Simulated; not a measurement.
# Mg started on an Al site next to a N vacancy in wurtzite AlN, 95 atoms, charge +1

All numbers come from an electronic-structure code (PAW, plane waves, no spin–orbit coupling) at the single k point (¼, ¼, ¼) without its symmetry partners. The atoms were relaxed with PBEsol in a fixed cell; other functionals are single points on those atoms unless said otherwise. The valence top and gap of the host come from its small cell on a dense mesh, with the band extrema sought between the mesh points, lined up by the mean potential, PBEsol gap 4.09 eV, HSE06 gap 5.54 eV. The charge correction uses an assumed dielectric constant of 8.5.

Cell: a = 9.341 Å, b = 10.787 Å, c = 9.967 Å, α = 90.00°, β = 90.00°, γ = 90.00°.

Nearest atoms after relaxation, from the placed atom (for vacancies from the middle of the vacant sites): N at 1.99 Å, N at 2.00 Å, N at 2.04 Å, Al at 3.06 Å, Al at 3.06 Å, Al at 3.06 Å, Al at 3.08 Å, Al at 3.09 Å.

Chemical potentials μ are those of reference phases of the elements at zero temperature by the same functional (the usual solids, diamond for C, grey Sn, and the molecules H2, N2, O2, F2, Cl2, Br2 and S8).

| functional | E(defect) − E(host) − Σ nμ + q·E_VBM (eV) | monopole (eV) | alignment (eV) | formation energy at E_F = VBM (eV) | moment (μB) | wall time, shared host |
| --- | --- | --- | --- | --- | --- | --- |
| PBEsol | 4.38 | 0.24 | -0.16 | 4.46 | 1.0 | 14 s on NVIDIA GB300 (relaxation) |
| HSE06 | 3.76 | 0.24 | -0.15 | 3.85 | 1.0 | 45 s on NVIDIA GB300 |

HSE06 one-electron levels near the gap (the ten most localised at most), from the host's valence top, not corrected for the charge's images:

| level (eV) | spin | filling | atoms sharing it | element of the atom with most weight |
| --- | --- | --- | --- | --- |
| -0.19 | up | 1.00 | 44.8 | spread |
| -0.18 | down | 1.00 | 44.1 | spread |
| -0.15 | up | 1.00 | 15.4 | N |
| -0.12 | down | 1.00 | 14.7 | N |
| -0.04 | up | 1.00 | 23.7 | N |
| -0.02 | down | 1.00 | 19.2 | N |
| 0.87 | up | 1.00 | 11.3 | Al |
| 2.84 | down | 0.00 | 9.4 | Al |
| 5.33 | up | 0.00 | 8.5 | Al |
| 5.44 | up | 0.00 | 11.1 | Al |

All elements are taken at their own reference at once; growth conditions shift these energies, within the limits that competing phases set.

One k point and a cell of this size can leave errors of several tenths of an eV in such numbers.
